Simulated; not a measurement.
**Computed properties of LuSb (zincblende)**

All numbers come from an electronic-structure code. No magnetic order. The prototype was imposed, so other structures may be more stable.

The cell is LuSb built on the zincblende prototype; cell and atoms were relaxed with r2SCAN. Space group F-43m (No. 216), cubic; conventional cell a = 6.804 Å, 39.37 Å³ an atom. Lu is surrounded by 4 Sb at 2.95 Å; Sb is surrounded by 4 Lu at 2.95 Å.

```
Lu Sb
1.0
     0.00000    3.40204    3.40204
     3.40204    0.00000    3.40204
     3.40204    3.40204    0.00000
Lu Sb
1 1
Direct
  0.00000 0.00000 0.00000
  0.25000 0.25000 0.25000
```

On this one geometry the levels give:
```json
{"level": "LDA", "k mesh": "6×6×6", "gap (eV)": "1.46", "kind": "direct", "edges": "X", "least direct gap (eV)": "1.46", "rough cost": "7 core-seconds"}
{"level": "PBE", "k mesh": "6×6×6", "gap (eV)": "1.55", "kind": "direct", "edges": "X", "least direct gap (eV)": "1.55", "rough cost": "10 core-seconds"}
{"level": "PBE+SOC", "k mesh": "6×6×6", "gap (eV)": "1.51", "kind": "direct", "edges": "X", "least direct gap (eV)": "1.51", "rough cost": "28 core-seconds"}
{"level": "r2SCAN", "k mesh": "6×6×6", "gap (eV)": "1.85", "kind": "direct", "edges": "X", "least direct gap (eV)": "1.85", "rough cost": "14 core-seconds"}
{"level": "HSE06", "k mesh": "4×4×4", "gap (eV)": "2.21", "kind": "direct", "edges": "X", "least direct gap (eV)": "2.21", "rough cost": "100 core-seconds"}
{"level": "HSE06+SOC", "k mesh": "4×4×4", "gap (eV)": "2.17", "kind": "direct", "edges": "X", "least direct gap (eV)": "2.17", "rough cost": "9 core-minutes"}
{"level": "DDH-PBE0", "k mesh": "4×4×4", "gap (eV)": "2.23", "kind": "direct", "edges": "X", "least direct gap (eV)": "2.23", "rough cost": "2.2 core-minutes"}
{"level": "PBE0", "k mesh": "4×4×4", "gap (eV)": "2.89", "kind": "direct", "edges": "X", "least direct gap (eV)": "2.89", "rough cost": "100 core-seconds"}
{"level": "Hartree-Fock", "k mesh": "4×4×4", "gap (eV)": "7.21", "kind": "indirect", "edges": "K–Γ (0.33) → X", "least direct gap (eV)": "7.34", "rough cost": "110 core-seconds"}
```
PBE: smearing of 0.02 eV; the others have fixed occupations.
Wave cutoffs: 420 eV, 500 eV (r2SCAN). Run but not listed, since they were read on a mesh alone, on too coarse a mesh, or into states of the vacuum: LC-ωPBE.
Costs come from shared machines and give only the order; PBE's includes the band path. The runs had 2 threads of Arm Neoverse V1 (shared host).

With HSE06 the gap is 2.21 eV and direct, at X. Spin-orbit coupling changes the PBE gap by -0.037 eV, to 1.51 eV; at Γ the threefold valence level splits into a fourfold and a twofold level 0.41 eV apart, the fourfold one on top. Spin-orbit coupling changes the HSE06 gap by -0.045 eV, to 2.17 eV; at Γ the threefold valence level splits into a fourfold and a twofold level 0.47 eV apart, the fourfold one on top.

r2SCAN covers 45 % of the step from PBE to HSE06, while HSE06 needs about 7 times r2SCAN's rough cost (on a coarser mesh). Spin-orbit coupling moves the least or the direct gap by up to 0.04 eV, so it can be left out where a tenth of an eV counts. The levels disagree on the kind of gap: direct with LDA, PBE, PBE+SOC, r2SCAN, HSE06, HSE06+SOC, DDH-PBE0, PBE0; indirect with Hartree-Fock.

r2SCAN (ground state on 6×6×6): ε∞: 6.92 in all directions. Born charges, averaged over directions: Lu +2.60, Sb -2.60 e. PBE (ground state on 6×6×6): The electronic dielectric tensor ε∞ is 7.74 in all directions. Born charges, averaged over directions: Lu +2.61, Sb -2.61 e.

Only the levels marked +SOC include spin-orbit coupling.
